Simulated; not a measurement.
All numbers below come from an electronic-structure code, DFT PBE, scalar-relativistic, plane waves, PAW. All cells share a 420 eV cutoff and Γ-centred k meshes spaced at most about 0.3 Å⁻¹ (about 0.25 or finer for metals, 2π included). No spin polarisation.

All energies are static (0 K, no zero-point motion).

Compare these two cells of Ga2PdS3, each relaxed at this level.

A.

```
CELL_PARAMETERS angstrom
4.58809 0.00000 0.00000
-2.29404 3.97340 0.00000
0.00000 0.00000 9.10079
ATOMIC_POSITIONS crystal
Ga 0.33333 0.66667 0.00000
Ga 0.66667 0.33333 0.00000
Pd 0.00000 0.00000 0.00000
S 0.00000 0.00000 0.26952
S 0.00000 0.00000 0.73048
S 0.00000 0.00000 0.50000
```

B.

```
CELL_PARAMETERS angstrom
6.49581 0.00000 0.00000
-3.24791 5.62554 0.00000
0.00000 0.00000 3.29677
ATOMIC_POSITIONS crystal
Ga 0.33333 0.66667 0.00000
Ga 0.66667 0.33333 0.00000
Pd 0.00000 0.00000 0.00000
S 0.50000 0.00000 0.50000
S 0.50000 0.50000 0.50000
S 0.00000 0.50000 0.50000
```

Question: Which form is favoured at zero pressure, and by what margin per atom?

Answer: B is lower, by 23 meV/atom. A has space group P6/mmm (No. 191), 27.7 Å³/atom and no gap on its mesh; B has space group P6/mmm (No. 191), 20.1 Å³/atom and no gap. Counting S atoms around Ga and Pd (those within 1.25 times the shortest such distance or 1.15 times the sum of covalent radii, 1.27 where that leaves under three; the shortest distance is added where it exceeds 1.18 times the sum of covalent radii), A has Ga 6 from 3.6 Å, Pd 2 and B has Ga 6, Pd 12 from 3.6 Å. A holds S–S units of three or more atoms (shortest 2.10 Å); in B the shortest S–S distance is 3.25 Å. The denser one is the lower, and pressure would at first widen the difference. Even the lower one lies +0.24 eV/atom against the reference forms of the elements (uncorrected), so neither is stable at this level. In A, Ga has 3 Pd at 2.65 Å and 3 Ga at 2.65 Å; around Pd lie 2 S at 2.45 Å and 6 Ga at 2.65 Å; S on a site of symmetry 6mm has 1 S at 2.10 Å and 1 Pd at 2.45 Å; 1 more site not described. In B, Ga has 6 S at 2.50 Å, 2 Ga at 3.30 Å, 3 Pd at 3.75 Å and 3 Ga at 3.75 Å; Pd is surrounded by 2 Pd at 3.30 Å, 12 S at 3.64 Å and 6 Ga at 3.75 Å; S is surrounded by 4 Ga at 2.50 Å, 6 S at 3.25–3.30 Å and 4 Pd at 3.64 Å. Both come from invented guesses. The lowest form computed isn't among them: it has space group P-4m2 (No. 115), 18.6 Å³/atom and lies 0.45 eV/atom below the best shown.

For metals, differences of a few meV/atom aren't resolved. Cells relaxed within their symmetry can be saddle points. Some types were kept out of the candidates beforehand, so the set may lack a known form.
